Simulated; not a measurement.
The guess for GaP2 was proposed by analogy with related compounds (P-3m1, No. 164). Its size is a guess.

```
Ga P
1.0
     3.70000    0.00000    0.00000
    -1.85000    3.20429    0.00000
     0.00000    0.00000    9.90000
Ga P
2 4
Direct
  0.66667 0.33333 0.72600
  0.33333 0.66667 0.27400
  0.33333 0.66667 0.03600
  0.66667 0.33333 0.96400
  0.66667 0.33333 0.38000
  0.33333 0.66667 0.62000
```

Computed with DFT PBE, scalar-relativistic, plane waves, PAW. Cutoff 420 eV, Gaussian smearing, Γ-centred meshes. Cell and atoms relax first on a coarse mesh, the cell is then made exact in the group found at 0.06 to 0.08 Å, and last on a converged mesh; the steps can't lower the symmetry of their start. No spin polarisation.

A guess keeps its type if space group and coordination stay and the shape of the cell changes little (axis ratios within about 15 %, angles within 6°); the volume may change.

Question: Does this structure survive the relaxation?

Answer: It keeps its type. The symmetry stays P-3m1 (No. 164). The volume per atom grows by 8.9 %, from 19.6 to 21.3 Å³. The shortest distance goes from 2.25 Å (P–P) to 2.31 Å (Ga–P). The ratio c/a of the conventional cell changes by a factor of 0.99. Counting neighbours within 15 % of an atom's shortest distance, the start has Ga 4, P 3/4 and the end Ga 4, P 3/4.

The last run used a 12×12×4 mesh (in the run's order of axes) for its 6-atom cell and Gaussian smearing of 0.10 eV. Weakly bound directions are ill-defined at this level, which has no dispersion term. A structure relaxed within its symmetry needn't be a true minimum. Another cell of the same search, in Pnnm, lies 93 meV/atom lower, so this cell isn't the stable form at this level.

In counts of neighbours, a slash parts the counts of unlike sites.

Timing: 3 of the runs behind this (PBE cell relaxation; inputs of 6 atoms) took 9.3 to 59 s of wall time each, on one thread of Intel Xeon 6975P-C (Granite Rapids). Launch command: `dft run input.yaml --threads 1 --pin off --max-ram 2560MiB --backend cpu --events-out ev --progress --plain --runs-dir out`. The hosts were shared with other jobs. The program was a development build.
